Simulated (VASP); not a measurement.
# InGa3N4 (P4/mmm) in VASP: single point with PBE

Aim: the single point of InGa3N4 with PBE.

Everything below comes from runs of VASP 6.6.1. Logs are shortened: lines on timing, memory, paths and dates and some standing lists are left out, and cuts for length are marked.

## (1) The structure

It takes space group P4/mmm (No. 123, tetragonal). The conventional cell has a = 3.126 Å, b = 3.126 Å, c = 8.760 Å, α = 90.00°, β = 90.00°, γ = 90.00°. Around In (site symmetry 4/mmm) lie 6 N at 2.21 to 2.33 Å. Ga (site symmetry 4mm) has 6 N at 2.06 to 2.32 Å as nearest neighbours. Around Ga (site symmetry 4/mmm) lie 6 N at 2.05 to 2.21 Å. N (site symmetry 4/mmm) has 6 Ga at 2.06 to 2.21 Å as nearest neighbours. N (site symmetry 4mm) has 5 Ga at 2.05 to 2.21 Å and 1 In at 2.33 Å as nearest neighbours. Around N (site symmetry 4/mmm) lie 4 In at 2.21 Å and 2 Ga at 2.32 Å.

The cell was built by a generator and needn't be a form met in nature.

## (2) Single point, PBE

Contents of INCAR:

```
SYSTEM = InGa3N4
PREC = Accurate ; ENCUT = 520
EDIFF = 1E-6 ; ISMEAR = 0
SIGMA = 0.1 ; LREAL = .False.
LASPH = .True. ; NELM = 100
ALGO = Fast ; ISIF = 2
LWAVE = .False. ; LCHARG = .False.
GGA = PE ; NBANDS = 46
```

Contents of KPOINTS:

```
regular mesh
0
Gamma
  12 12 4
  0 0 0
```

Contents of POSCAR:

```
InGa3N4
1.0
    3.1260152969      0.0000000000      0.0000000000
    0.0000000000      3.1260152969      0.0000000000
    0.0000000000      0.0000000000      8.7597776078
In Ga N
1 3 4
Direct
    0.5000000000      0.5000000000      0.5000000000
    0.0000000000      0.0000000000      0.2353689490
    0.0000000000      0.0000000000      0.7646310510
    0.5000000000      0.5000000000      0.0000000000
    0.0000000000      0.0000000000      0.0000000000
    0.5000000000      0.5000000000      0.2340762413
    0.0000000000      0.0000000000      0.5000000000
    0.5000000000      0.5000000000      0.7659237587
```

Potentials or basis: VASP PAW PBE potentials, release 64 (In_d, Ga_d, N).

The run is started by

```bash
$ cat potpaw_PBE.64/In_d/POTCAR potpaw_PBE.64/Ga_d/POTCAR potpaw_PBE.64/N/POTCAR > POTCAR
$ mpirun -np 1 vasp_std > vasp.out
```

OUTCAR:

```text
SYSTEM = InGa3N4
   PREC = Accurate
   ENCUT = 520
   EDIFF = 1E-6
   ISMEAR = 0
   LREAL = .False.
   LASPH = .True.
   NELM = 100
   ISIF = 2
   GGA = PE

 ion  position               nearest neighbor table
   1  0.500  0.500  0.500-   7 2.21   7 2.21   7 2.21   7 2.21   8 2.33   6 2.33   3 3.20   3 3.20
                             2 3.20   3 3.20   2 3.20   2 3.20   3 3.20   2 3.20
   2  0.000  0.000  0.235-   5 2.06   6 2.21   6 2.21   6 2.21   6 2.21   7 2.32   1 3.20   1 3.20
                             1 3.20   1 3.20
   3  0.000  0.000  0.765-   5 2.06   8 2.21   8 2.21   8 2.21   8 2.21   7 2.32   1 3.20   1 3.20
                             1 3.20   1 3.20
   4  0.500  0.500  0.000-   6 2.05   8 2.05   5 2.21   5 2.21   5 2.21   5 2.21
   5  0.000  0.000  0.000-   2 2.06   3 2.06   4 2.21   4 2.21   4 2.21   4 2.21
   6  0.500  0.500  0.234-   4 2.05   2 2.21   2 2.21   2 2.21   2 2.21   1 2.33
   7  0.000  0.000  0.500-   1 2.21   1 2.21   1 2.21   1 2.21   3 2.32   2 2.32
   8  0.500  0.500  0.766-   4 2.05   3 2.21   3 2.21   3 2.21   3 2.21   1 2.33

  LATTYP: Found a simple tetragonal cell.
 ALAT       =     3.1260152969
 C/A-ratio  =     2.8022184077

  Lattice vectors:

 A1 = (   3.1260152969,   0.0000000000,   0.0000000000)
 A2 = (   0.0000000000,   3.1260152969,   0.0000000000)
 A3 = (   0.0000000000,   0.0000000000,   8.7597776078)

Analysis of symmetry for initial positions (statically):
=====================================================================
 Subroutine PRICEL returns:
 Original cell was already a primitive cell.

 Routine SETGRP: Setting up the symmetry group for a
 simple tetragonal supercell.

 Subroutine GETGRP returns: Found 16 space group operations
 (whereof 16 operations were pure point group operations)
 out of a pool of 16 trial point group operations.

The static configuration has the point symmetry D_4h.

Analysis of symmetry for dynamics (positions and initial velocities):
=====================================================================
 Subroutine PRICEL returns:
 Original cell was already a primitive cell.

 Routine SETGRP: Setting up the symmetry group for a
 simple tetragonal supercell.

 Subroutine GETGRP returns: Found 16 space group operations
 (whereof 16 operations were pure point group operations)
 out of a pool of 16 trial point group operations.

The dynamic configuration has the point symmetry D_4h.

 Subroutine INISYM returns: Found 16 space group operations
[... 115 lines left out ...]
   ISIF   =      2    stress and relaxation
   ISYM   =      2    0-nonsym 1-usesym 2-fastsym
   POTIM  = 0.5000    time-step for ionic-motion
   TEBEG  =    0.0;   TEEND  =   0.0 temperature during run
   PSTRESS=    0.0 pullay stress
   NELECT =      72.0000    total number of electrons
   NUPDOWN=      -1.0000    fix difference up-down
   EMIN   =  10.00;   EMAX   =-10.00  energy-range for DOS
   EFERMI =   0.00;   METHOD = LEGACY
   ISMEAR =     0;   SIGMA  =   0.10  broadening in eV -4-tet -1-fermi 0-gaus
   EFERMI_NEDOS =   21; number of points for ismear=-14 and -15
   IALGO  =     68    algorithm
   IMIX   =      4    mixing-type and parameters
     AMIX     =   0.40;   BMIX     =  1.00
     AMIX_MAG =   1.60;   BMIX_MAG =  1.00
  volume/ion in A,a.u.               =      10.70        72.21
  Fermi-wavevector in a.u.,A,eV,Ry     =   1.545351  2.920291 32.492220  2.388111
  Thomas-Fermi vector in A             =   2.650742
   LORBIT       =      0    0 simple, 1 ext, 2 COOP (PROOUT), +10 PAW based schemes
   GGA     = PE    functional components
   LHFCALC =     F    Hartree Fock is set to
   AEXX    =    0.0000 exact exchange contribution
   IVDW    =     0    specifies the selected vdW correction
   LEPSILON=     F    determine dielectric tensor
   LRPA    =     F    only Hartree local field effects (RPA)
 non-spin polarized calculation
 RMM-DIIS sequential band-by-band and
 Gauss-broadening in eV      SIGMA  =   0.10
  energy-cutoff  :      520.00
  volume of cell :       85.60
 maximum number of plane-waves:      2344
 NGX is ok and might be reduce to    24
   NGX = 11   NGY = 11   NGZ = 33

 number of electron      71.9999952 magnetization

 Free energy of the ion-electron system (eV)
  ---------------------------------------------------
  ext. energy  EPLUGINS =         0.00000000
  ---------------------------------------------------
  free energy    TOTEN  =       -43.39713541 eV

  energy without entropy =      -43.39547604  energy(sigma->0) =      -43.39630573

 E-fermi :   7.9892     XC(G=0): -12.5290

 val. band max:        7.9831075138   @ k =   0.5000   0.0000   0.2500
 cond. band min:       7.9907269349   @ k =   0.5000   0.0000   0.0000
 fundamental gap:      0.0076194212
 Fermi energy:         7.9892306650

 k-point     1 :       0.0000    0.0000    0.0000
  band No.  band energies     occupation
      1      -8.6549      2.00000
      2      -7.9991      2.00000
      3      -7.5847      2.00000
      4      -7.5744      2.00000
      5      -6.4817      2.00000
      6      -6.4618      2.00000
[... 1165 lines left out ...]
     45      17.0408      0.00000
     46      17.6272      0.00000

 [... further k-points ...]

------------------------ aborting loop because EDIFF is reached ----------------------------------------

  FORCE on cell =-STRESS in cart. coord.  units (eV):
  Direction    XX          YY          ZZ          XY          YZ          ZX
  --------------------------------------------------------------------------------------
  -------------------------------------------------------------------------------------
  Total        0.2855559      0.2855559      0.2521393      0.0000000      0.0000000      0.0000000
  in kB        5.3447373      5.3447373      4.7192813      0.0000000      0.0000000      0.0000000
  external PRESSURE =       5.1362520 kB  Pullay stress =       0.0000000 kB

 VOLUME and BASIS-vectors are now :
 -----------------------------------------------------------------------------
  energy-cutoff  :      520.00
  volume of cell :       85.60
      direct lattice vectors                 reciprocal lattice vectors
     3.126015297  0.000000000  0.000000000     0.319896067  0.000000000  0.000000000
     0.000000000  3.126015297  0.000000000     0.000000000  0.319896067  0.000000000
     0.000000000  0.000000000  8.759777608     0.000000000  0.000000000  0.114158149

 POSITION                                       TOTAL-FORCE (eV/Angst)
 -----------------------------------------------------------------------------------
      1.56301      1.56301      4.37989        -0.000000     -0.000000      0.000000
      0.00000      0.00000      2.06178         0.000000     -0.000000      0.009772
      0.00000      0.00000      6.69800        -0.000000     -0.000000     -0.009772
      1.56301      1.56301      0.00000        -0.000000     -0.000000      0.000000
      0.00000      0.00000      0.00000        -0.000000     -0.000000      0.000000
      1.56301      1.56301      2.05046        -0.000000      0.000000      0.019294
      0.00000      0.00000      4.37989        -0.000000     -0.000000      0.000000
      1.56301      1.56301      6.70932         0.000000      0.000000     -0.019294
 -----------------------------------------------------------------------------------
    total drift:                                0.000000     -0.000000     -0.000000

  FREE ENERGIE OF THE ION-ELECTRON SYSTEM (eV)
  ---------------------------------------------------
  free  energy   TOTEN  =       -43.3971354136 eV

  energy  without entropy=      -43.3954760402  energy(sigma->0) =      -43.39630573
```

Run time: 4.4 min. Hardware: 1 thread of Intel Xeon Platinum 8559C (Emerald Rapids), shared host; peak memory 0.39 GiB.

Results:

```yaml
Free_energy: -43.3971 eV
Pressure: 0.5 GPa
Largest_force: 0.019 eV/Å
Band_gap_on_the_k_mesh: none (metal or under the smearing width)
```

Forces in eV/Å, atoms in the order of the input:
```
In   0.000  0.000  0.000
Ga   0.000  0.000  0.010
Ga   0.000  0.000 -0.010
Ga   0.000  0.000  0.000
N    0.000  0.000  0.000
N    0.000  0.000  0.019
N    0.000  0.000  0.000
N    0.000  0.000 -0.019
```
